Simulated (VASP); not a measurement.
# CaS (Pm-3m) in VASP: single point with HSE06

Aim: the single point of CaS with HSE06.

All numbers are computed with VASP 6.6.1; they aren't measurements. Logs are shortened: lines on timing, memory, paths and dates and some standing lists are left out, and cuts for length are marked.

## Step 1: The structure

The structure is cubic, space group Pm-3m (No. 221). The conventional cell has a = 3.477 Å, b = 3.477 Å, c = 3.477 Å, α = 90.00°, β = 90.00°, γ = 90.00°. Around Ca (site symmetry m-3m) lie 8 S at 3.01 Å. S (site symmetry m-3m) has 8 Ca at 3.01 Å as nearest neighbours.

The cell was built by a generator and needn't be a form met in nature.

## Step 2: Single point, HSE06

Input file POSCAR:

```
CaS
1.0
    3.4768654184      0.0000000000      0.0000000000
    0.0000000000      3.4768654184      0.0000000000
    0.0000000000      0.0000000000      3.4768654184
Ca S
1 1
Direct
    0.0000000000      0.0000000000      0.0000000000
    0.5000000000      0.5000000000      0.5000000000
```

Input file INCAR.step1:

```
PREC = Accurate ; ENCUT = 520
EDIFF = 1E-5 ; ISMEAR = 0
SIGMA = 0.01 ; LREAL = False
LASPH = True ; NELM = 100
ALGO = Normal ; ISIF = 2
LWAVE = True ; GGA = PE
NBANDS = 15
```

Input file INCAR.step2:

```
PREC = Accurate ; ENCUT = 520
EDIFF = 1E-7 ; ISMEAR = 0
SIGMA = 0.01 ; LREAL = False
LASPH = True ; NELM = 100
ALGO = Normal ; ISIF = 2
LWAVE = False ; LCHARG = True
GGA = PE ; LHFCALC = True
HFSCREEN = 0.2079 ; PRECFOCK = Normal
LELF = True ; LVHAR = True
ISTART = 1 ; NBANDS = 15
```

Input file KPOINTS:

```
Automatic mesh
0
Gamma
  4 4 4
```

Potentials or basis: VASP PAW PBE potentials, release 64 (Ca_sv, S).

The run is started by

```
> cat potpaw_PBE.64/Ca_sv/POTCAR potpaw_PBE.64/S/POTCAR > POTCAR
> cp INCAR.step1 INCAR
> mpirun -np 1 vasp_std > vasp.out
> cp INCAR.step2 INCAR
> mpirun -np 1 vasp_std > vasp.out
```

OUTCAR:

```text
PREC = Accurate
   ENCUT = 520
   EDIFF = 1E-7
   ISMEAR = 0
   LREAL = False
   LASPH = True
   NELM = 100
   ISIF = 2
   GGA = PE
   LHFCALC = True
   HFSCREEN = 0.2079
   PRECFOCK = Normal
   ISTART = 1

 ion  position               nearest neighbor table
   1  0.000  0.000  0.000-
   2  0.500  0.500  0.500-

  LATTYP: Found a simple cubic cell.
 ALAT       =     3.4768654184

  Lattice vectors:

 A1 = (   3.4768654184,   0.0000000000,   0.0000000000)
 A2 = (   0.0000000000,   3.4768654184,   0.0000000000)
 A3 = (   0.0000000000,   0.0000000000,   3.4768654184)

Analysis of symmetry for initial positions (statically):
=====================================================================
 Subroutine PRICEL returns:
 Original cell was already a primitive cell.

 Routine SETGRP: Setting up the symmetry group for a
 simple cubic supercell.

 Subroutine GETGRP returns: Found 48 space group operations
 (whereof 48 operations were pure point group operations)
 out of a pool of 48 trial point group operations.

The static configuration has the point symmetry O_h .

Analysis of symmetry for dynamics (positions and initial velocities):
=====================================================================
 Subroutine PRICEL returns:
 Original cell was already a primitive cell.

 Routine SETGRP: Setting up the symmetry group for a
 simple cubic supercell.

 Subroutine GETGRP returns: Found 48 space group operations
 (whereof 48 operations were pure point group operations)
 out of a pool of 48 trial point group operations.

The dynamic configuration has the point symmetry O_h .

 Subroutine INISYM returns: Found 48 space group operations
 (whereof 48 operations are pure point group operations),
 and found     1 'primitive' translations

----------------------------------------------------------------------------------------

                                     Primitive cell

  volume of cell :      42.0304

  direct lattice vectors                    reciprocal lattice vectors
     3.476865418  0.000000000  0.000000000     0.287615389  0.000000000  0.000000000
     0.000000000  3.476865418  0.000000000     0.000000000  0.287615389  0.000000000
     0.000000000  0.000000000  3.476865418     0.000000000  0.000000000  0.287615389

  length of vectors
[... 84 lines left out ...]
   IALGO  =     38    algorithm
   IMIX   =      1    mixing-type and parameters
     AMIX     =   0.40;   BMIX     =  1.00
     AMIX_MAG =   1.60;   BMIX_MAG =  1.00
  volume/ion in A,a.u.               =      21.02       141.82
  Fermi-wavevector in a.u.,A,eV,Ry     =   1.186480  2.242121 19.153382  1.407734
  Thomas-Fermi vector in A             =   2.322651
   LORBIT       =      0    0 simple, 1 ext, 2 COOP (PROOUT), +10 PAW based schemes
   GGA     = PE    functional components
   LHFCALC =     T    Hartree Fock is set to
   PRECFOCK=normal    Normal, Fast or Accurate (Low or Medium for compatibility)
   ENCUT4O =  -1.0   cutoff for four orbital integrals eV
   NKREDX  =     1    reduce k-point grid by
   NKREDY  =     1    reduce k-point grid by
   NKREDZ  =     1    reduce k-point grid by
   AEXX    =    0.2500 exact exchange contribution
   HFSCREEN=    0.2079 screening length (either q_TF or 0.3 A-1)
   HFSCREENC=   0.2079 screening length for correlation (either q_TF or 0.3 A-1)
   ENCUTFOCK=  -1.0 apply spherical cutoff to Coloumb kernel
   IVDW    =     0    specifies the selected vdW correction
   LEPSILON=     F    determine dielectric tensor
   LRPA    =     F    only Hartree local field effects (RPA)
 non-spin polarized calculation
 Gauss-broadening in eV      SIGMA  =   0.01
  energy-cutoff  :      520.00
  volume of cell :       42.03
 maximum number of plane-waves:      1141
 NGX is ok and might be reduce to    28
  NGX = 20; NGY = 20; NGZ = 20

 number of electron      16.0000001 magnetization

 Free energy of the ion-electron system (eV)
  ---------------------------------------------------
  ext. energy  EPLUGINS =         0.00000000
  ---------------------------------------------------
  free energy    TOTEN  =       -10.83244841 eV

  energy without entropy =      -10.83244841  energy(sigma->0) =      -10.83244841

 E-fermi :   4.2387     XC(G=0):  -8.1601

 val. band max:        4.1923140143   @ k =   0.5000   0.5000   0.0000
 cond. band min:       6.4344774194   @ k =   0.5000   0.5000   0.0000
 fundamental gap:      2.2421634051
 Fermi energy:         4.2387031688

 k-point     1 :       0.0000    0.0000    0.0000
  band No.  band energies     occupation
      1     -39.7609      2.00000
      2     -19.1886      2.00000
      3     -19.1886      2.00000
      4     -19.1886      2.00000
      5      -9.6955      2.00000
      6       3.3539      2.00000
      7       3.3539      2.00000
      8       3.3539      2.00000
      9       6.6624      0.00000
     10       6.6624      0.00000
     11       8.3609      0.00000
     12      10.8392      0.00000
     13      10.8392      0.00000
     14      10.8392      0.00000
[... 149 lines left out ...]
      2     -19.3626      2.00000
      3     -19.3626      2.00000
      4     -19.3626      2.00000
      5      -7.6608      2.00000
      6       0.2547      2.00000
      7       0.2547      2.00000
      8       0.2547      2.00000
      9       9.8977      0.00000
     10       9.8977      0.00000
     11       9.8977      0.00000
     12      12.2699      0.00000
     13      12.2699      0.00000
     14      12.2919      0.00000
     15      12.2921      0.00000

------------------------ aborting loop because EDIFF is reached ----------------------------------------

  FORCE on cell =-STRESS in cart. coord.  units (eV):
  Direction    XX          YY          ZZ          XY          YZ          ZX
  --------------------------------------------------------------------------------------
  -------------------------------------------------------------------------------------
  Total        0.1093797      0.1093797      0.1093797     -0.0000000     -0.0000000      0.0000000
  in kB        4.1694977      4.1694977      4.1694977     -0.0000000     -0.0000000      0.0000000
  external PRESSURE =       4.1694977 kB  Pullay stress =       0.0000000 kB

 VOLUME and BASIS-vectors are now :
 -----------------------------------------------------------------------------
  energy-cutoff  :      520.00
  volume of cell :       42.03
      direct lattice vectors                 reciprocal lattice vectors
     3.476865418  0.000000000  0.000000000     0.287615389  0.000000000  0.000000000
     0.000000000  3.476865418  0.000000000     0.000000000  0.287615389  0.000000000
     0.000000000  0.000000000  3.476865418     0.000000000  0.000000000  0.287615389

 POSITION                                       TOTAL-FORCE (eV/Angst)
 -----------------------------------------------------------------------------------
      0.00000      0.00000      0.00000         0.000000      0.000000      0.000000
      1.73843      1.73843      1.73843         0.000000      0.000000      0.000000
 -----------------------------------------------------------------------------------
    total drift:                               -0.000000     -0.000000     -0.000000

  FREE ENERGIE OF THE ION-ELECTRON SYSTEM (eV)
  ---------------------------------------------------
  free  energy   TOTEN  =       -10.8324484122 eV

  energy  without entropy=      -10.8324484122  energy(sigma->0) =      -10.83244841
```

OUTCAR.step1:

```text
PREC = Accurate
   ENCUT = 520
   EDIFF = 1E-5
   ISMEAR = 0
   LREAL = False
[... 387 lines left out ...]
      0.00000      0.00000      0.00000         0.000000      0.000000      0.000000
      1.73843      1.73843      1.73843         0.000000      0.000000      0.000000
 -----------------------------------------------------------------------------------
    total drift:                               -0.000000      0.000000      0.000000

  FREE ENERGIE OF THE ION-ELECTRON SYSTEM (eV)
  ---------------------------------------------------
  free  energy   TOTEN  =        -9.5681130848 eV

  energy  without entropy=       -9.5681130848  energy(sigma->0) =       -9.56811308
```

Run time: 5.6 min. Hardware: 1 thread of Intel Xeon Platinum 8559C (Emerald Rapids), shared host; peak memory 0.26 GiB.

Results:

* Free energy: -10.8324 eV
* Pressure: 0.4 GPa
* Band gap on the k mesh: 2.24 eV, direct

Levels at points of the mesh, in eV from the valence-band top:
| k point | band 6 | band 7 | band 8 | band 9 | band 10 | band 11 |
| --- | --- | --- | --- | --- | --- | --- |
| (0.00, 0.00, 0.00) | -0.84 | -0.84 | -0.84 | 2.47 | 2.47 | 4.17 |
| (0.50, 0.00, 0.00) | -5.17 | -1.03 | -1.03 | 3.79 | 6.75 | 7.02 |
| (0.50, 0.50, 0.00) | -3.67 | -3.67 | 0.00 | 2.24 | 4.78 | 5.02 |
| (0.50, 0.50, 0.50) | -3.94 | -3.94 | -3.94 | 5.71 | 5.71 | 5.71 |

Caveat: the k mesh is coarse (spacing up to 0.45 Å⁻¹), so the values aren't converged, least of all with exact exchange; the PAW data sets were made with another functional, which shifts forces and pressure a little.
